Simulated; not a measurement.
Here are 2 structures of WSSe, each relaxed with r2SCAN. No spin polarisation and no zero-point or thermal terms; whether a cell exists isn't addressed.

Janus 1T monolayer:
```yaml
crystal:
  lattice:
    - [3.26283, 0.00000, 0.00000]
    - [-1.63141, 2.82569, 0.00000]
    - [0.00000, 0.00000, 30.53338]
  atoms:
    - { symbol: W, position: [0.00000, 0.00000, 0.29718] }
    - { symbol: S, position: [0.33333, 0.66667, 0.34656] }
    - { symbol: Se, position: [0.66667, 0.33333, 0.24054] }
```
Two periodic directions, a and b.

Janus 2H monolayer:
```
W S Se
1.0
     3.24672    0.00000    0.00000
    -1.62336    2.81174    0.00000
     0.00000    0.00000   31.03517
W S Se
1 1 1
Direct
  0.33333 0.66667 0.29180
  0.66667 0.33333 0.34097
  0.66667 0.33333 0.23721
```
Two periodic directions, a and b.

Question: Which is lowest in energy with r2SCAN, and by how much?

Answer: Among these cells the lowest with r2SCAN is Janus 2H monolayer, 298 meV an atom below the next, Janus 1T monolayer. Other structures, not computed here, could lie lower.

Question: Does the order change among the functionals that relaxed these cells?

Answer: Not for the lowest cell. PBE agrees on the lowest cell. PBE: Janus 1T monolayer 260, Janus 2H monolayer 0 meV an atom.

Question: What gaps does r2SCAN give on these cells?

Answer: Janus 1T monolayer: none (overlap 0.79); Janus 2H monolayer: 1.79 i (Γ → K) (eV; d direct, i indirect).

Question: What gaps does PBE give on these cells?

Answer: Janus 1T monolayer: none (overlap 0.64); Janus 2H monolayer: 1.68 d (K) (eV; d direct, i indirect).

No spin-orbit coupling is included; it can move band edges with weight on the heavy atoms by tenths of an eV.

Overlapping bands make a metal at that level, for which these meshes are coarse; small forces, stresses and energy differences are uncertain.

Wall times with 3 atoms in the input: PBE band structure (2 runs), 6.4 to 12 s each on 2 to 4 threads; r2SCAN single point (2 runs), 11 to 24 s each on 2 to 4 threads; PBE relaxation (2 runs), 16 to 22 s each on 2 to 4 threads, plus one NVIDIA H100 GPU for one of the runs; r2SCAN relaxation (2 runs), 13 to 41 s each on 2 to 4 threads, plus one NVIDIA H100 GPU for one of the runs. They ran on 2 to 4 threads of AMD EPYC 7R13 (Zen 3) or Arm Neoverse V1, plus one NVIDIA H100 GPU for 2 of the runs. This isn't a like-for-like benchmark. The hosts were shared, and the program was a development build.
